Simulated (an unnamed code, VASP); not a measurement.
**One calculation of SiS2, two programs**

File INCAR:

```
  ALGO = Fast
  DIPOL = 0.5 0.5 0.500
  EDIFF = 1E-6
  EDIFFG = -0.01
  ENCUT = 520
  GGA = PE
  IBRION = 2
  IDIPOL = 3
  ISIF = 2
  ISMEAR = 0
  IVDW = 12
  LASPH = True
  LCHARG = False
  LDIPOL = True
  LREAL = False
  LWAVE = False
  NELM = 100
  NSW = 60
  PREC = Accurate
  SIGMA = 0.01
```

File KPOINTS:

```
k-points
0
Gamma
  12 12 1
```

File POSCAR:

```
SiS2
1.0
    3.3450878627      0.0000000000      0.0000000000
   -1.6725439313      2.8969310670      0.0000000000
    0.0000000000      0.0000000000     32.0000000000
Si S
1 2
Direct
    0.0000000000      0.0000000000      0.5000000000
    0.3333333333      0.6666666667      0.5454562487
    0.3333333333      0.6666666667      0.4545437513
```

Input for the unnamed code:

```yaml
crystal:
  lattice:
    - [3.3450878627, 0.0, 0.0]
    - [-1.6725439313, 2.896931067, 0.0]
    - [0.0, 0.0, 32.0]
  atoms:
    - { symbol: Si, position: [0.0, 0.0, 0.5] }
    - { symbol: S, position: [0.3333333333, 0.6666666667, 0.5454562487] }
    - { symbol: S, position: [0.3333333333, 0.6666666667, 0.4545437513] }
  periodic: [true, true, false]
basis:
  ecutwfc: 420
kpoints:
  mp_grid: { grid: [12, 12, 1] }
  band_path:
    path:
      - [0, 0, 0]
      - [0.5, 0, 0]
      - [0.333333333333, 0.333333333333, 0]
      - [0, 0, 0]
    npoints: 8
hamiltonian:
  xc: pbe
  dispersion: d3bj
scf:
  occupations: { method: gaussian, width: 0.01 }
output:
  forces: true
  stress: true
  eigenvalues: true
relax:
  adjacent_minimum: "off"
  f_tol: 0.01
  max_steps: 40
```

Change from the starting cell: biaxial strain +0.040, atoms relaxed.

Alike in both runs: task relaxation of the atoms; functional PBE; dispersion D3(BJ); k mesh 12 × 12 × 1; occupations gaussian, width 0.01 eV; no spin polarisation.

```csv
,VASP,unnamed code
version,VASP 6.6.1,unnamed code
potentials or method,"VASP PAW PBE potentials, release 64 (Si, S)","scalar-relativistic, plane waves, PAW"
plane-wave cutoff (eV),520,420
valence electrons in the cell,16,16
```

|  | VASP | unnamed code | unnamed code less VASP |
| --- | --- | --- | --- |
| gap on the k mesh at the Fermi level, each at its own relaxed structure (eV) | 0.27 | 0.27 | 0.000 |

The unnamed code warned: «stress_scf_threshold_loose».
